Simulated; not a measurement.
# Property card for ZnCd₅S₆

Method: DFT PBE, scalar-relativistic, plane waves, PAW.

Cutoff 420 eV; k points 8×8×2 on the computed 12-atom cell (Γ-centred); Gaussian smearing, width 0.02 eV; no spin polarisation.

The structure is relaxed at this level of theory with its symmetry kept, and needn't be the ground state of this composition.

```xyz
12
Lattice="4.1203 0.0000 0.0000 0.0000 4.1203 0.0000 0.0000 0.0000 17.6459" Properties=species:S:1:pos:R:3 pbc="T T T"
Zn    2.0601    2.0601    8.8230
Cd    0.0000    0.0000    0.0000
Cd    2.0601    2.0601    3.0319
Cd    0.0000    0.0000    6.0646
Cd    0.0000    0.0000   11.5813
Cd    2.0601    2.0601   14.6140
S     2.0601    0.0000    4.5482
S     0.0000    2.0601    7.5859
S     2.0601    0.0000   10.0601
S     0.0000    2.0601   13.0977
S     2.0601    0.0000   16.1299
S     0.0000    2.0601    1.5160
```

* Space group: P-4m2 (No. 115)
* Volume per atom: 168.5 bohr³
* Formation energy from the elements' standard states (uncorrected): -0.676 eV/atom
* Kohn–Sham band gap: 1.12 eV
* Orbital (Löwdin) character of the top 1 eV of the valence band: S 3p 90 %
* Orbital (Löwdin) character of the lowest 1 eV of the conduction band: Cd 5s 51 %, S 3p 21 %, S 3s 20 %

The cell was found from a structure generator's guess, not taken from experiment. Kohn–Sham gaps at this level usually fall short of measured ones. Löwdin shares on free-atom orbitals overweight diffuse shells in the empty bands.

Wall-clock times with 12 atoms in the input, where recorded: PBE cell relaxation, 5.8 min; PBE single point, 9.7 min. They ran on one thread of Arm Neoverse V2. Launch command: `dft run input.yaml --threads 1 --pin off --max-ram 2560MiB --backend cpu --events-out ev --progress --plain --runs-dir out`. The times give a sense of scale, and aren't a controlled comparison. The hosts were shared with other jobs. The program was a development build.
